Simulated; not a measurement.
Below is a relaxed structure of ZnSn2N. The cell was found from a structure generator's guess, not taken from experiment.

These are results of DFT PBE, scalar-relativistic, plane waves, PAW, not measurements. Cutoff 420 eV, Γ-centred mesh, Gaussian smearing, no spin polarisation.

```cif
data_structure
_symmetry_space_group_name_H-M 'P 1'
_symmetry_Int_Tables_number 1
_cell_length_a 3.6139
_cell_length_b 3.6139
_cell_length_c 6.6425
_cell_angle_alpha 90.000
_cell_angle_beta 90.000
_cell_angle_gamma 90.000
_cell_volume 86.75
loop_
_atom_site_label
_atom_site_type_symbol
_atom_site_fract_x
_atom_site_fract_y
_atom_site_fract_z
_atom_site_occupancy
Zn1 Zn 0.50000 0.50000 0.50000 1
Sn1 Sn 0.00000 0.50000 0.19597 1
Sn2 Sn 0.50000 0.00000 0.80403 1
N1 N 0.00000 0.00000 0.00000 1
```

The zero of energy is the elements' standard structures at the same level (N₂ as a molecule); no fitted shifts are applied. The references include grey tin.

Q: Find its symmetry and describe it.

A: P-4m2 (No. 115). Conventional cell: a = 3.614 Å, c = 6.642 Å. Around Zn lie 4 Sn at 2.71 Å; Sn is surrounded by 2 N at 2.23 Å and 2 Zn at 2.71 Å; N has 4 Sn at 2.23 Å.

Q: How far does it lie from the elements in energy?

A: +0.30 eV/atom. The separate elements lie lower, so it is unstable against them.

Q: Is it a metal?

A: Yes, bands cross the Fermi level on the 10×10×6 mesh.

Q: From what recipe could a structure generator have reached it?

A: One such recipe: species swapped into a database cell of ZnHgTe2 (P-4m2, No. 115). Other recipes can lead to the same cell.

The last run used a 10×10×6 mesh (in the run's order of axes) for its 4-atom cell and Gaussian smearing of 0.10 eV. An odd number of electrons in the primitive cell allows no gap without spin; a larger cell or a magnetic state could open one. Symmetry constrained the relaxation, so the result can be a saddle point. Another cell of the same search, in Pmm2, lies 49 meV/atom lower, so this cell isn't the stable form at this level.

Timing: 3 of the runs behind this (PBE cell relaxation; inputs of 4 atoms) needed 30 s to 5.2 min of wall time each, on one thread of Intel Xeon Platinum 8375C (Ice Lake). Launch command: `dft run input.yaml --threads 1 --pin off --max-ram 2560MiB --backend cpu --events-out ev --progress --plain --runs-dir out`. The hosts were shared with other jobs. The program was a development build.
